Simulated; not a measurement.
**Is this Zn₂SeS stable against decomposition?**

Computed with DFT PBE, scalar-relativistic, plane waves, PAW. All cells share a 420 eV cutoff and Γ-centred k meshes spaced at most about 0.3 Å⁻¹ (2π included). No spin polarisation.

Energies over the elements count from the elements' standard structures at the same level, with no fitted energy shifts.

These are static total energies at zero pressure. The reference forms of S and Se are held partly by dispersion forces, which this level lacks.

The competitors are the elements and 6 reference phases of this chemical system (from databases or known types: Zn2SeS, ZnS, ZnS2, ZnS3, ZnSe, ZnSe2), relaxed at the same level; other known phases may be missing.

The candidate was reached from: S/Se ordered on a cell of ZnS.

```
Zn Se S
1.0
     3.94951    0.00000    0.00000
    -1.97475    3.42037    0.00000
     0.00000    0.00000   12.93264
Zn Se S
4 2 2
Direct
  0.00000 0.00000 0.01080
  0.00000 0.00000 0.48956
  0.33333 0.66667 0.25002
  0.66667 0.33333 0.75027
  0.00000 0.00000 0.68146
  0.66667 0.33333 0.94182
  0.00000 0.00000 0.19287
  0.33333 0.66667 0.43320
```

The lowest competing mixture at this composition:

```
phase      space group             source  share of atoms  ΔE_f (eV/atom)
  ZnS  F-43m (No. 216)                COD          0.5000          -0.822
 ZnSe  F-43m (No. 216)  Materials Project          0.5000          -0.713
```

Problem. What are the hull's energy here, the candidate's formation energy and its margin?

Solution. The hull lies at -0.767 eV/atom, the weighted sum of the last column. The candidate has -0.754 eV/atom, which is 13 meV/atom above it (14 meV/atom from unrounded values). The candidate matches no cell in the subsets of the Crystallography Open Database and the Materials Project at hand. That margin is within the range where metastable phases are often made. Checks: no imaginary mode on a 2×2×1 q mesh.
